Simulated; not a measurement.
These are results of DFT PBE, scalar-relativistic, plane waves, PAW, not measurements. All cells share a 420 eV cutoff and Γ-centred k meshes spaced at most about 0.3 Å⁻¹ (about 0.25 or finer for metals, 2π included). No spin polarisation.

Temperature and zero-point effects are left out.

Question: Order these relaxed structures of Li4Si by energy, lowest first, with the energy over the lowest of them.
A.

```xyz
5
Lattice="-2.9635 2.9635 2.9635 2.9635 -2.9635 2.9635 2.9635 2.9635 -2.9635" Properties=species:S:1:pos:R:3 pbc="T T T"
Li    1.4818    1.4818   -1.4818
Li    1.4818   -1.4818    1.4818
Li   -1.4818    1.4818    1.4818
Li    1.4818    1.4818    1.4818
Si    0.0000    0.0000    0.0000
```

B.

```xyz
5
Lattice="2.5857 1.4929 3.4752 -2.5857 1.4929 3.4752 0.0000 -2.9857 3.4752" Properties=species:S:1:pos:R:3 pbc="T T T"
Li    0.0000    0.0000    3.0503
Li    1.3440   -0.7760    5.2683
Li    0.0000    1.5519    5.2683
Li   -1.3440   -0.7760    5.2683
Si    0.0000    0.0000    0.5353
```

C.

```xyz
5
Lattice="2.2275 1.2860 4.3853 -2.2275 1.2860 4.3853 0.0000 -2.5721 4.3853" Properties=species:S:1:pos:R:3 pbc="T T T"
Li    0.0000    0.0000   11.6659
Li    0.0000    0.0000    1.4899
Li    0.0000    0.0000    9.2260
Li    0.0000    0.0000    3.9298
Si    0.0000    0.0000    6.5779
```

Answer: C (0 meV/atom), B (100 meV/atom), A (115 meV/atom). Forms: C R-3m; B R3m; A Im-3m. Counting Li atoms around Si (those within 1.25 times the shortest such distance or 1.15 times the sum of covalent radii; a plus sign parts nearer from farther groups): C has Si 8+6; B has Si 10+3; A has Si 8. All come from invented guesses.

The k mesh leaves some 4 meV/atom of noise in the energy of each metallic cell. Cells relaxed within their symmetry can be saddle points. Some structure types and database cells were kept out of the candidates from the start, so a known form may be missing.
